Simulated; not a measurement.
Energy ranking of Zn4S3O structures

Theory: DFT PBE, scalar-relativistic, plane waves, PAW. All cells share a 420 eV cutoff and Γ-centred k meshes spaced at most about 0.3 Å⁻¹ (about 0.25 or finer for metals, 2π included). No spin polarisation.

Formation energies are uncorrected and refer to the elements' standard structures at the same level (O₂ as a molecule).

All energies are static (0 K, no zero-point motion). The comparison covers the computed candidates alone. For metals, differences of a few meV/atom aren't resolved. Kohn–Sham gaps at this level usually fall short of measured ones. The zero gap of I4/mmm, P4/mmm, Cmmm may come from the functional, which often closes small gaps. The reference form of S is held partly by dispersion forces, which this level lacks.

Invented guesses were relaxed alike, and ends that match in structure were merged. ΔE counts from the first row. Coordination counts O or S atoms around Zn (for each partner element, those within 1.25 times its shortest distance or 1.15 times the sum of covalent radii, where it is the nearest in units of that sum or under 1.3; a plus sign parts groups by distance over the sum of covalent radii; a slash parts the counts of unlike sites). The ends were matched against large subsets of the Crystallography Open Database and the Materials Project, so a missing match doesn't prove that a structure is unreported.

| # | reached from | type and space group | atoms | Å³/atom | coordination | ΔE (meV/atom) | gap on mesh (eV) | in databases | checks |
| --- | --- | --- | --- | --- | --- | --- | --- | --- | --- |
| 1 | S and O ordered on zinc blende sites | I-42m (No. 121) | 8 | 17.9 | Zn 4 | 0 | 1.34 | no match | - |
| 2 | S and O ordered on zinc blende sites | P-4m2 (No. 115) | 8 | 17.9 | Zn 4 | 13 | 1.35 | no match | phonons real on a 2×2×1 q mesh, imaginary between its points (to 15i cm⁻¹, which can come from the interpolation) |
| 3 | S and O ordered on rock salt sites | I4/mmm (No. 139) | 8 | 15.1 | Zn 4/5+1 | 298 | 0.00 | no match | - |
| 4 | S and O ordered on rock salt sites | P4/mmm (No. 123) | 8 | 15.4 | Zn 2/5+1/6 | 303 | 0.00 | no match | - |
| 5 | S and O ordered on rock salt sites | Cmmm (No. 65) | 8 | 15.1 | Zn 4/6 | 341 | 0.00 | no match | - |

The lowest: Space group I-42m (No. 121), tetragonal, a = 5.245 Å, c = 10.399 Å. Around Zn lie 1 O at 2.04 Å and 3 S at 2.34–2.37 Å; S on a site of symmetry -4 has 4 Zn at 2.34 Å; S on a site of symmetry -42m has 4 Zn at 2.37 Å; O has 4 Zn at 2.04 Å. Its energy over the elements is −0.923 eV/atom. Whether it is stable depends on the other phases of the system, which aren't compared here. An observed structure of this formula, if there is one, may be missing.

```
Zn S O
1.0
    -2.62258    2.62258    5.19954
     2.62258   -2.62258    5.19954
     2.62258    2.62258   -5.19954
Zn S O
4 3 1
Direct
  0.66160 0.66160 0.55284
  0.89124 0.33841 0.00000
  0.10876 0.10876 0.44716
  0.33841 0.89124 0.00000
  0.25000 0.75000 0.50000
  0.50000 0.50000 0.00000
  0.75000 0.25000 0.50000
  0.00000 0.00000 0.00000
```

The second: Space group P-4m2 (No. 115), tetragonal, a = 3.732 Å, c = 10.270 Å. Around Zn on its first site lie 2 O at 2.09 Å and 2 S at 2.33 Å; Zn on its second site is surrounded by 4 S at 2.33–2.34 Å; S on a site of symmetry 2mm has 4 Zn at 2.33 Å; O has 4 Zn at 2.09 Å; 1 more site not described. Counting O or S atoms around Zn, the first and the second both have Zn 4. Shaken at random and relaxed again, row 1 came back. Shaken at random and relaxed again, row 2 came back. Cells without such a test can be saddle points.

```cif
data_structure
_symmetry_space_group_name_H-M 'P-4m2'
_symmetry_Int_Tables_number 115
_cell_length_a 3.7317
_cell_length_b 3.7317
_cell_length_c 10.2698
_cell_angle_alpha 90.000
_cell_angle_beta 90.000
_cell_angle_gamma 90.000
_cell_volume 143.01
loop_
_atom_site_label
_atom_site_type_symbol
_atom_site_symmetry_multiplicity
_atom_site_Wyckoff_symbol
_atom_site_fract_x
_atom_site_fract_y
_atom_site_fract_z
_atom_site_occupancy
Zn1 Zn 2 g 0.50000 0.00000 0.59096 1
Zn2 Zn 2 g 0.00000 0.50000 0.86285 1
S1 S 2 e 0.00000 0.00000 0.72662 1
S2 S 1 b 0.50000 0.50000 0.00000 1
O1 O 1 c 0.50000 0.50000 0.50000 1
```

Some structure types and database cells were kept out of the candidates from the start, so a known form may be missing.
